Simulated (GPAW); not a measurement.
Set up this calculation in GPAW 26.7.0, as an ASE script.

```
Task                : single point
Functional          : PBE
Potentials or basis : GPAW PAW data sets (gpaw-data 1.2.1)
Cutoff              : 800 eV
Basis               : pw
k mesh              : 6 × 6 × 6
Occupations         : gaussian, width 0.05 eV
Spin                : collinear spin, zero start
Starting moments    : [0.0, 0.0] μB
Fixed moment        : 0 μB
Maxiter             : 150
```

The structure of CeS lies in POSCAR:

```
CeS
1.0
    0.0000000000      2.8830000200      2.8830000200
    2.8830000200      0.0000000000      2.8830000200
    2.8830000200      2.8830000200      0.0000000000
Ce S
1 1
Direct
    0.5000000000      0.5000000000      0.5000000000
    0.0000000000      0.0000000000      0.0000000000
```

The cell comes from a database or a generator and needn't be the stable form of this composition.

These files were run (other wordings do the same):

run.py

```python
from ase.dft.bandgap import bandgap
from ase.io import read, write
from ase.units import Bohr, GPa
from gpaw import GPAW, PW
from gpaw.elf import elf_from_dft_calculation

atoms = read('POSCAR')
atoms.set_initial_magnetic_moments([0.0, 0.0])

calc = GPAW(mode=PW(800),
            xc='PBE',
            kpts={'size': (6, 6, 6), 'gamma': True},
            occupations={'name': 'methfessel-paxton', 'order': 0, 'width': 0.05, 'fixmagmom': True},
            spinpol=True,
            nbands=22,
            convergence={'density': 1e-05, 'energy': 1e-05},
            maxiter=150,
            txt='gpaw.txt')
atoms.calc = calc
energy = atoms.get_potential_energy()
forces = atoms.get_forces()
stress = atoms.get_stress()
calc.write('gs.gpw')
write('result.traj', atoms)
print(f'Energy: {energy:.6f} eV')
print('Forces (eV/A):')
print(forces.round(4))
print('Stress (GPa):', (stress / GPa).round(3))
print('Moments:', calc.get_magnetic_moments().round(3))
print('Fermi levels:', calc.get_fermi_levels().round(4), 'eV')

# fields on the real-space grid
write('density.cube', atoms, data=calc.get_pseudo_density() * Bohr**3)
write('potential.cube', atoms, data=calc.get_electrostatic_potential())
write('spin.cube', atoms, data=(calc.get_pseudo_density(spin=0) - calc.get_pseudo_density(spin=1)) * Bohr**3)
write('elf.cube', atoms, data=elf_from_dft_calculation(calc).data)
```

Potentials or basis: GPAW PAW data sets (gpaw-data 1.2.1), pw.

The run is started by

```sh
$ OMP_NUM_THREADS=1 python run.py
```

It gave:

* Pressure: -3.1 GPa
* Net moment: 0.00 μB per cell

Caveat: one-centre terms of the f shell are cut off; the gap line of the log is wrong at fixed moment; the magnetic or orbital state may not be the lowest; spin-orbit coupling is left out, which moves the levels of the heavy elements; the total moment is fixed, so each spin has its own Fermi level; without U or exact exchange the f levels are misplaced, which can close gaps and shift moments and volumes.

Wall time 39 s on 1 thread of Arm Neoverse V2, with other jobs on the host, peak memory 0.23 GiB.
